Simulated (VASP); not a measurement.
From VASP inputs to the unnamed code: Be2C (strained antifluorite)

INCAR

```
LWAVE = .FALSE.
NELM = 120
ISIF = 2
ALGO = Normal
ENCUT = 520
IBRION = -1
METAGGA = R2SCAN
PREC = Accurate
LCHARG = .FALSE.
EDIFF = 1E-7
NBANDS = 11
SIGMA = 0.01
NSW = 0
LREAL = .FALSE.
ISMEAR = 0
LASPH = .TRUE.
```

KPOINTS

```
KPOINTS created by Atomic Simulation Environment
0
Gamma
10 10 10
0 0 0
```

KPOINTS_OPT

```
special points
7
Reciprocal
0.0000000000 0.0000000000 0.0000000000 1
0.5000000000 0.0000000000 0.5000000000 1
0.6250000000 0.2500000000 0.6250000000 1
0.3750000000 0.3750000000 0.7500000000 1
0.5000000000 0.5000000000 0.5000000000 1
0.5000000000 0.2500000000 0.7500000000 1
0.0000000000 0.5000000000 0.5000000000 1
```

POSCAR

```
C  Be
 1.0000000000000000
     0.0000000000000000    2.1604856385000000    2.1604856385000000
     2.0956710692999998    0.0000000000000000    2.1604856385000000
     2.0956710692999998    2.1604856385000000    0.0000000000000000
 C   Be
   1   2
Cartesian
  0.0000000000000000  0.0000000000000000  0.0000000000000000
  1.0478355346499999  1.0802428192500000  1.0802428192500000
  3.1435066039499997  3.2407284577500000  3.2407284577500000
```

VASP ran with the recommended PBE PAW datasets (8 valence electrons in the cell).

Problem. Write an unnamed-code input for this cell and level of theory.

Solution. 

```yaml
crystal:
  lattice:
    - [0.0, 2.1604856385, 2.1604856385]
    - [2.0956710693, 0.0, 2.1604856385]
    - [2.0956710693, 2.1604856385, 0.0]
  atoms:
    - { symbol: C, position: [0.0, 0.0, 0.0] }
    - { symbol: Be, position: [0.25, 0.25, 0.25] }
    - { symbol: Be, position: [0.75, 0.75, 0.75] }
kpoints:
  mp_grid: { grid: [10, 10, 10] }
  band_path:
    path:
      - [0.0, 0.0, 0.0]
      - [0.5, 0.0, 0.5]
      - [0.625, 0.25, 0.625]
      - [0.375, 0.375, 0.75]
      - [0.5, 0.5, 0.5]
      - [0.5, 0.25, 0.75]
      - [0.0, 0.5, 0.5]
    npoints: 1
hamiltonian:
  xc: r2scan
scf:
  occupations: { method: fixed }
  n_extra_bands: 4
output:
  forces: true
  stress: true
  eigenvalues: true
```

Other inputs would serve too.

```
                              VASP  unnamed
gap between bands v and c  1.07 eV  1.08 eV
         least direct gap  4.20 eV  4.22 eV
                 pressure  7.7 GPa  6.7 GPa
```

The two codes use different PAW datasets and cutoffs. VASP's cell holds 8 valence electrons and the unnamed code's 8. The unnamed code's stress includes a Pulay correction; VASP's doesn't.

Run time: the r2SCAN single point behind this (3 atoms in its input) took 45 s of wall time on one MPI rank of Intel Xeon Platinum 8488C. The command was `mpirun -np 1 vasp_std`. The host was shared with other jobs, which can slow a run.
